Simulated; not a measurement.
All numbers below come from DFT PBE, scalar-relativistic, plane waves, PAW. Settings: cutoff 420 eV, Γ-centred meshes spaced at most about 0.3 Å⁻¹, and about 0.25 Å⁻¹ or finer for metals (2π included), Gaussian smearing. No spin polarisation in the final relaxations.

Each of these unrelaxed guesses is relaxed in cell and atoms within its symmetry. A guess keeps its type if space group and coordination stay and the shape of the cell changes little (axis ratios within about 15 %, angles within 6°); the volume may change.

1. Be2CdS2

```
CELL_PARAMETERS angstrom
3.80704 -1.67950 0.00000
3.80704 1.67950 0.00000
-1.41739 0.00000 6.03508
ATOMIC_POSITIONS crystal
Be 0.17201 0.17201 0.64662
Be 0.82799 0.82799 0.35338
Cd 0.50000 0.50000 0.00000
S 0.10545 0.10545 0.25683
S 0.89455 0.89455 0.74317
```

2. In2Ga3P5

```
CELL_PARAMETERS angstrom
1.94099 1.12063 15.84809
-1.94099 1.12063 15.84809
0.00000 -2.24126 15.84809
ATOMIC_POSITIONS crystal
In 0.20000 0.20000 0.20000
In 0.80000 0.80000 0.80000
Ga 0.00000 0.00000 0.00000
Ga 0.60000 0.60000 0.60000
Ga 0.40000 0.40000 0.40000
P 0.30000 0.30000 0.30000
P 0.90000 0.90000 0.90000
P 0.50000 0.50000 0.50000
P 0.10000 0.10000 0.10000
P 0.70000 0.70000 0.70000
```

3. Hf3Si2O

```
CELL_PARAMETERS angstrom
4.00632 0.00000 0.00000
-2.00316 3.46957 0.00000
0.00000 0.00000 7.17077
ATOMIC_POSITIONS crystal
Hf 0.66667 0.33333 0.35610
Hf 0.33333 0.66667 0.64390
Hf 0.00000 0.00000 0.50000
Si 0.66667 0.33333 0.68472
Si 0.33333 0.66667 0.31528
O 0.00000 0.00000 0.00000
```

**Question.** Which keep their type?

**Answer.** Guess 2 keeps its type.

```json
{"guess": "1", "kept": "no", "start group": "C2/m", "end group": "C2/m", "V start (Å³/atom)": "15.4", "V end": "21.2", "b/a and c/a, end over start": "1.31, 2.13", "nearest neighbours start": "Be 4, Cd 4, S 6", "nearest neighbours end": "Be 4, Cd 6, S 4"}
{"guess": "2", "kept": "yes", "start group": "R-3m", "end group": "R-3m", "V start (Å³/atom)": "20.7", "V end": "18.8", "b/a and c/a, end over start": "1.00, 0.98", "nearest neighbours start": "Ga 6, In 6, P 6", "nearest neighbours end": "Ga 6, In 6, P 6"}
{"guess": "3", "kept": "no", "start group": "P-3m1", "end group": "P-3m1", "V start (Å³/atom)": "16.6", "V end": "16.8", "b/a and c/a, end over start": "1.00, 1.36", "nearest neighbours start": "Hf 7/12, O 14, Si 7", "nearest neighbours end": "Hf 6, O 6, Si 6"}
```

Neighbours count within 15 % of an atom's shortest distance; end groups are read at 0.02 Å (0.05 Å in metals).

Weakly bound directions are ill-defined at this level, which has no dispersion term (Be2CdS2 C2/m). Spin–orbit coupling, which can matter for Hf, is left out. Cells relaxed within their symmetry can be saddle points.

In counts of neighbours, a slash parts the counts of unlike sites.

Run times: 3 of the runs behind this (PBE cell relaxation; inputs of 5 to 10 atoms) needed 3.5 to 9.2 min of wall time each, on 1 to 4 threads of AMD EPYC (Zen 3) or Intel Xeon at 2.5 GHz (Skylake/Cascade Lake). Launch command of the longest: `dft run input.yaml --threads 4 --pin off --max-ram 8192MiB --backend cpu --events-out ev --progress --plain --runs-dir out`. The hosts were shared, and the program was a development build.
